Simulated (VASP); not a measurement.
# A VASP 6.6.1 single-point calculation on Mg2Ge

INCAR

```
IBRION = -1
GGA = PE
LREAL = .FALSE.
EDIFF = 1E-7
LASPH = .TRUE.
ISIF = 2
IMIX = 1
ENCUT = 520
SIGMA = 0.02
PREC = Accurate
NELM = 92
BMIX = 0.0001
NBANDS = 16
NSW = 0
AMIX = 3
LWAVE = .FALSE.
LCHARG = .FALSE.
ISMEAR = -1
```

KPOINTS

```
KPOINTS created by Atomic Simulation Environment
0
Gamma
8 8 8
0 0 0
```

POSCAR

```
Ge Mg
 1.0000000000000000
    -0.0000000000000000    3.1831012373925400    3.1831012373925400
     3.1831012373925400   -0.0000000000000000    3.1831012373925400
     3.1831012373925400    3.1831012373925400    0.0000000000000000
 Ge  Mg
   1   2
Cartesian
 -0.0000000000000000  0.0000000000000000  0.0000000000000000
  1.5915506186962700  1.5915506186962700  1.5915506186962700
  4.7746518560888083  4.7746518560888083  4.7746518560888083
```

The recommended PBE PAW datasets give the neutral cell 18 valence electrons.

Command

```
mpirun -np 1 vasp_std
```

OSZICAR

```
N       E                     dE             d eps       ncg     rms          rms(c)
DAV:   1     0.874899145507E+02    0.87490E+02   -0.88856E+03   984   0.192E+03
DAV:   2     0.290286692901E+01   -0.84587E+02   -0.81442E+02  1000   0.429E+02
DAV:   3    -0.849721878986E+01   -0.11400E+02   -0.11358E+02  1168   0.886E+01
DAV:   4    -0.882353829146E+01   -0.32632E+00   -0.32628E+00  1104   0.158E+01
DAV:   5    -0.883045500524E+01   -0.69167E-02   -0.69166E-02  1216   0.246E+00    0.326E+00
DAV:   6    -0.174610595815E+02   -0.86306E+01   -0.38911E+01  1112   0.330E+01    0.114E+01
DAV:   7    -0.221388852938E+03   -0.20393E+03   -0.83275E+02  1120   0.349E+02    0.408E+01
DAV:   8    -0.505764543133E+04   -0.48363E+04   -0.33384E+04  1392   0.769E+02    0.160E+02
DAV:   9    -0.500806732772E+05   -0.45023E+05   -0.21349E+05  1656   0.109E+03    0.838E+02
```

Standard output (part)

```
POSCAR found type information on POSCAR GeMg
 POSCAR found :  2 types and       3 ions
 LDA part: xc-table for (Slater+PW92), standard interpolation
 POSCAR, INCAR and KPOINTS ok, starting setup
 WAVECAR not read
 entering main loop
|     EEEEEEE  RRRRRR   RRRRRR   OOOOOOO  RRRRRR      ###     ###     ###     |
|     E        R     R  R     R  O     O  R     R     ###     ###     ###     |
|     E        R     R  R     R  O     O  R     R     ###     ###     ###     |
|     EEEEE    RRRRRR   RRRRRR   O     O  RRRRRR       #       #       #      |
|     E        R    R   R    R   O     O  R    R      ###     ###     ###     |
|     EEEEEEE  R     R  R     R  OOOOOOO  R     R     ###     ###     ###     |
|     ERROR FEXCP: supplied Exchange-correletion table                        |
|      is too small, maximal index : 4738                                     |
|       ---->  I REFUSE TO CONTINUE WITH THIS SICK JOB ... BYE!!! <----       |
```

VASP stopped with an error.

**Question.** What is wrong with this input?

**Answer.** Mixing far too strong. VASP stopped with an error.

The VASP run behind this (3 atoms in its input) lasted 28 s of wall time on one MPI rank of Intel Xeon Platinum 8488C. The host was shared with other jobs, which can slow a run.
